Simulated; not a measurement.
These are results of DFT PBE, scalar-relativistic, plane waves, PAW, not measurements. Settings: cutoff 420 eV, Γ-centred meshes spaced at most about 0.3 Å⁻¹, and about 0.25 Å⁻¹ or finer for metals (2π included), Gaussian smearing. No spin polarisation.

All energies are static (0 K, no zero-point motion).

Two forms of In₄TeS were relaxed alike.

A.

```cif
data_structure
_symmetry_space_group_name_H-M 'Cmmm'
_symmetry_Int_Tables_number 65
_cell_length_a 10.0068
_cell_length_b 11.7931
_cell_length_c 4.1672
_cell_angle_alpha 90.000
_cell_angle_beta 90.000
_cell_angle_gamma 90.000
_cell_volume 491.78
loop_
_atom_site_label
_atom_site_type_symbol
_atom_site_symmetry_multiplicity
_atom_site_Wyckoff_symbol
_atom_site_fract_x
_atom_site_fract_y
_atom_site_fract_z
_atom_site_occupancy
In1 In 4 j 0.50000 0.67492 0.50000 1
In2 In 4 g 0.27892 0.00000 0.00000 1
Te1 Te 2 c 0.50000 0.00000 0.50000 1
S1 S 2 a 0.00000 0.00000 0.00000 1
```

B.

```cif
data_structure
_symmetry_space_group_name_H-M 'P4/mmm'
_symmetry_Int_Tables_number 123
_cell_length_a 4.6011
_cell_length_b 4.6011
_cell_length_c 8.7697
_cell_angle_alpha 90.000
_cell_angle_beta 90.000
_cell_angle_gamma 90.000
_cell_volume 185.66
loop_
_atom_site_label
_atom_site_type_symbol
_atom_site_symmetry_multiplicity
_atom_site_Wyckoff_symbol
_atom_site_fract_x
_atom_site_fract_y
_atom_site_fract_z
_atom_site_occupancy
In1 In 4 i 0.00000 0.50000 0.27062 1
Te1 Te 1 a 0.00000 0.00000 0.00000 1
S1 S 1 b 0.00000 0.00000 0.50000 1
```

Question: Which form is favoured at zero pressure, and by what margin per atom?

Answer: B is lower, by 163 meV/atom. A has space group Cmmm (No. 65), 41.0 Å³/atom and no gap on its mesh; B has space group P4/mmm (No. 123), 30.9 Å³/atom and no gap. Counting S or Te atoms around In (for each partner element, those within 1.25 times its shortest distance or 1.15 times the sum of covalent radii, where it is the nearest in units of that sum or under 1.3; the shortest distance is added where it exceeds 1.18 times the sum of covalent radii; a slash parts the counts of unlike sites), A has In 2 from 2.9 Å/3 and B has In 4 from 3.1 Å. Both come from invented guesses. The lowest form computed isn't among them: it has space group P4/mmm (No. 123), 28.0 Å³/atom and lies 40 meV/atom below the best shown.

No dispersion correction is applied, so the spacing and binding between layers, chains or molecules are poorly described (Cmmm), and this can change margins and order among such cells. Spin–orbit coupling, which can matter for Te, is left out. Cells relaxed within their symmetry can be saddle points. Some structure types and database cells were kept out of the candidates from the start, so a known form may be missing.
